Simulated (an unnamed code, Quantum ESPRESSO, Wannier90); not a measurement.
# Ballistic channels from Wannier functions: straight chain of alternating Zn and O, spacing 1.75 Å, part 2 of 6

Wanted: localised orbitals and the quantum conductance of this wire: straight chain of alternating Zn and O, spacing 1.75 Å.

Quantum ESPRESSO 7.5 and Wannier90 3.1.0; plane-wave DFT, PBE, GBRV ultrasoft pseudopotentials; cross-check by the unnamed code with PAW datasets.

So far. Step 2 (Ground state): The run needed 12 iterations to bring the estimated error under 1e-07 Ry.

### 6. Localisation, bands and conductance, with num_wann = 8

Level of this step: maximally localised Wannier functions and ballistic conductance; plane-wave DFT, PBE, GBRV ultrasoft pseudopotentials (Wannier90).

Input file wan_try.win:

```
num_wann = 8
num_bands = 46
num_iter = 200
num_print_cycles = 20
conv_tol = 1e-8
conv_window = 5
guiding_centres = true
dis_num_iter = 1500
dis_conv_tol = 1e-8
dis_win_min = -13.0230
dis_win_max = 6.9770
dis_froz_max = -0.5230
search_shells = 120
fermi_energy = -2.0230

transport = true
transport_mode = bulk
one_dim_axis = z
dist_cutoff = 17.39
dist_cutoff_mode = one_dim
tran_win_min = -4.0
tran_win_max = 2.0
tran_energy_step = 0.02

bands_plot = true
bands_num_points = 96
begin kpoint_path
G 0.0 0.0 0.0 Z 0.0 0.0 0.5
end kpoint_path

begin projections
Zn:s;p
O:s;p
end projections

begin unit_cell_cart
ang
  8.0000000000 0.0000000000 0.0000000000
  0.0000000000 8.0000000000 0.0000000000
  0.0000000000 0.0000000000 3.4978000000
end unit_cell_cart

begin atoms_frac
  Zn 0.0000000000 0.0000000000 0.0000000000
  O  0.0000000000 0.0000000000 0.5000000000
end atoms_frac

mp_grid = 1 1 10
begin kpoints
  0.0 0.0 0.0000000000
  0.0 0.0 0.1000000000
  0.0 0.0 0.2000000000
  0.0 0.0 0.3000000000
  0.0 0.0 0.4000000000
  0.0 0.0 0.5000000000
  0.0 0.0 0.6000000000
  0.0 0.0 0.7000000000
  0.0 0.0 0.8000000000
  0.0 0.0 0.9000000000
end kpoints
```

Launch:

```bash
$ OMP_NUM_THREADS=1 wannier90.x wan_try > wan_try.run.log
```

What it wrote:

```text
+---------------------------------------------------+
             |                                                   |
             |                   WANNIER90                       |
             |                                                   |
             +---------------------------------------------------+
             |                                                   |
             |        Welcome to the Maximally-Localized         |
             |        Generalized Wannier Functions code         |
[...]
|  Wannier90 Developer Group:                       |
             |    Giovanni Pizzi    (EPFL)                       |
             |    Valerio Vitale    (Cambridge)                  |
             |    David Vanderbilt  (Rutgers University)         |
             |    Nicola Marzari    (EPFL)                       |
             |    Ivo Souza         (Universidad del Pais Vasco) |
             |    Arash A. Mostofi  (Imperial College London)    |
             |    Jonathan R. Yates (University of Oxford)       |
[...]
|  For the full list of Wannier90 3.x authors,      |
             |  please check the code documentation and the      |
             |  README on the GitHub page of the code            |
[...]
|  Please cite                                      |
[...]
|  [ref] "Wannier90 as a community code:            |
             |        new features and applications",            |
             |        G. Pizzi et al., J. Phys. Cond. Matt. 32,  |
             |        165902 (2020).                             |
[...]
|  in any publications arising from the use of      |
             |  this code. For the method please cite            |
[...]
|  [ref] "Maximally Localized Generalised Wannier   |
             |         Functions for Composite Energy Bands"     |
             |         N. Marzari and D. Vanderbilt              |
             |         Phys. Rev. B 56 12847 (1997)              |
[...]
|  [ref] "Maximally Localized Wannier Functions     |
             |         for Entangled Energy Bands"               |
             |         I. Souza, N. Marzari and D. Vanderbilt    |
             |         Phys. Rev. B 65 035109 (2001)             |
[...]
| Copyright (c) 1996-2020                           |
             |        The Wannier90 Developer Group and          |
             |        individual contributors                    |
[...]
|      Release: 3.1.0        5th March    2020      |
[...]
| This program is free software; you can            |
[...]
|                          1               2                                 |
 |                          5               4                                 |
[...]
| Completeness relation is fully satisfied [Eq. (B1), PRB 56, 12847 (1997)]  |
[...]
|                  b_k Vectors (Ang^-1) and Weights (Ang^2)                  |
 |                  ----------------------------------------                  |
 |            No.         b_k(x)      b_k(y)      b_k(z)        w_b           |
 |            ---        --------------------------------     --------        |
 |             1         0.000000    0.000000    0.179632    15.495308        |
 |             2         0.000000    0.000000   -0.179632    15.495308        |
 |             3         0.785398    0.000000    0.000000     0.810569        |
 |             4         0.000000    0.785398    0.000000     0.810569        |
 |             5         0.000000   -0.785398    0.000000     0.810569        |
 |             6        -0.785398    0.000000    0.000000     0.810569        |
[...]
|                           b_k Directions (Ang^-1)                          |
 |                           -----------------------                          |
 |            No.           x           y           z                         |
 |            ---        --------------------------------                     |
 |             1         0.000000    0.000000    0.179632                     |
 |             2         0.785398    0.000000    0.000000                     |
 |             3         0.000000    0.785398    0.000000                     |
[...]
 *============================================================================*

 Starting a new Wannier90 calculation ...

 Reading overlaps from wan_try.mmn

 Reading projections from wan_try.amn

 *------------------------------- DISENTANGLE --------------------------------*
 +----------------------------------------------------------------------------+
 |                              Energy  Windows                               |
 |                              ---------------                               |
 |                   Outer:  -13.02300  to    6.97700  (eV)                   |
 |                   Inner:  -13.02300  to   -0.52300  (eV)                   |
 +----------------------------------------------------------------------------+
 ERROR AT K-POINT    1 THERE ARE  9 BANDS INSIDE THE INNER WINDOW AND ONLY 8 TARGET BANDS
BANDS: (eV)  -9.61510   -9.61490   -9.57390   -9.57390   -9.01275   -7.31648   -5.63128   -5.63128   -1.61381    1.44041
   1.72468    1.72468    2.39354    4.04219    4.36787    4.36787    4.41668
 Exiting.......
 dis_windows: More states in the frozen window than target WFs
[the rest left out]
[key lines of the parts left out:]
|  Fermi energy (eV)                         :            -2.023             |
```

The input was rejected at the start.

The fault put into the input: more states in the frozen window than Wannier functions (num_wann = 8).

The frozen window can't hold more states than there are functions: narrow it or add projections.

(Continued in part 3 of 6.)

[Logs are printed without paths, hosts, clocks, repeated set-up lines and the standing remarks that a program may print on its own settings, such as how far it seeks lower states.]

[Hosts, paths, dates, database ids (printed as entryN), source tags and the programs' standing remarks are cut or masked in the printed files.]

[Maps of the electrostatic potential energy from the unnamed code leave out the sawtooth potential of an applied field or a dipole correction, so their vacuum need not be flat; planar profiles and work functions include it.]
